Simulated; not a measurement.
What a trial cell of Se3Br relaxes into

Method: DFT PBE, scalar-relativistic, plane waves, PAW. Cutoff 420 eV, Γ-centred k mesh, Gaussian smearing, no spin polarisation in the final step.

The start puts Se3Br on the anti-BiF3 (D0_3) structure type (Fm-3m, No. 225), with Br in place of Bi, Se in place of F, at a guessed volume.

```
Se Br
1.0
     0.00000    4.03320    4.03320
     4.03320    0.00000    4.03320
     4.03320    4.03320    0.00000
Se Br
3 1
Direct
  0.50000 0.50000 0.50000
  0.25000 0.25000 0.25000
  0.75000 0.75000 0.75000
  0.00000 0.00000 0.00000
```

Cell and atoms relax at zero pressure; the relaxation can't lower the symmetry of the start. After a coarse first stage the cell is made exact in the group found at 0.06 Å.

Formation energies are uncorrected and refer to the elements' standard structures at the same level.

Problem. Describe the relaxed structure.

Solution. It keeps Fm-3m (No. 225). The result still has the anti-BiF3 (D0_3) structure. Conventional cell: a = 7.020 Å. Se on Wyckoff site b (1 atom of the primitive cell) has 8 Se at 3.04 Å and 6 Br at 3.51 Å; around Se on Wyckoff site c (2 atoms of the primitive cell) lie 4 Br at 3.04 Å, 4 Se at 3.04 Å and 6 Se at 3.51 Å; Br is coordinated by 8 Se at 3.04 Å and 6 Se at 3.51 Å.

```cif
data_structure
_symmetry_space_group_name_H-M 'Fm-3m'
_symmetry_Int_Tables_number 225
_cell_length_a 7.0200
_cell_length_b 7.0200
_cell_length_c 7.0200
_cell_angle_alpha 90.000
_cell_angle_beta 90.000
_cell_angle_gamma 90.000
_cell_volume 345.94
loop_
_atom_site_label
_atom_site_type_symbol
_atom_site_symmetry_multiplicity
_atom_site_Wyckoff_symbol
_atom_site_fract_x
_atom_site_fract_y
_atom_site_fract_z
_atom_site_occupancy
Se1 Se 4 b 0.50000 0.00000 0.00000 1
Se2 Se 8 c 0.25000 0.75000 0.75000 1
Br1 Br 4 a 0.00000 0.00000 0.00000 1
```

Problem. What are its volume, energy, density and gap?

Solution. The volume per atom is 21.62 Å³ and the density is 6.08 g/cm³. The energy over the elements is 0.65 eV/atom and the gap on the 12×12×12 mesh is 0 eV (a metal).

The final run used a 12×12×12 mesh on its 4-atom cell and 0.10 eV smearing. For metals, differences of a few meV/atom aren't resolved. A structure relaxed within its symmetry needn't be a true minimum. The steps took roughly 70 core-seconds in all.

Cost: 3 runs of about 1.1 core-minutes in all, on AMD EPYC 7R43 (Zen 3) (shared hosts).